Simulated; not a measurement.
The calculation used DFT PBE, scalar-relativistic, plane waves, PAW. Settings: cutoff 420 eV, Γ-centred meshes spaced at most about 0.3 Å⁻¹ (2π included), Gaussian smearing. No spin polarisation.

All energies are static (0 K, no zero-point motion).

Two forms of BeZn₂Se₃ were relaxed alike.

A. Space group P3m1 (No. 156), trigonal, a = 3.925 Å, c = 9.653 Å. Be is surrounded by 4 Se at 2.23–2.36 Å; Zn on its first site has 4 Se at 2.44–2.46 Å; Zn on its second site has 4 Se at 2.44–2.47 Å; around Se on its first site lie 1 Be at 2.23 Å and 3 Zn at 2.44 Å; Se on its second site has 3 Be at 2.36 Å and 1 Zn at 2.47 Å; 1 more site not described.

B. Space group I-4m2 (No. 119), tetragonal, a = 3.905 Å, c = 16.810 Å. Be has 4 Se at 2.30 Å; Zn is surrounded by 4 Se at 2.46 Å; Se on a site of symmetry 2mm has 2 Be at 2.30 Å and 2 Zn at 2.46 Å; around Se on a site of symmetry -4m2 lie 4 Zn at 2.46 Å.

Question: Which would you expect to be lower, and how large is the difference?

Answer: B is lower, by 13 meV/atom. A has Be and Zn ordered on zinc blende sites, space group P3m1 (No. 156), 21.5 Å³/atom and a gap of 1.75 eV on its mesh; B has Be and Zn ordered on zinc blende sites, space group I-4m2 (No. 119), 21.4 Å³/atom and a gap of 1.83 eV. Both come from invented guesses. Shaken at random and relaxed again, B came back. The lowest form computed isn't among them: it has Be and Zn ordered on wurtzite sites, space group Cmc2_1 (No. 36), 21.3 Å³/atom and lies 15 meV/atom below the best shown.

Kohn–Sham gaps at this level usually fall short of measured ones. Cells without such a test can be saddle points. Some candidate types were left out of the draw beforehand, so a known form may be missing.
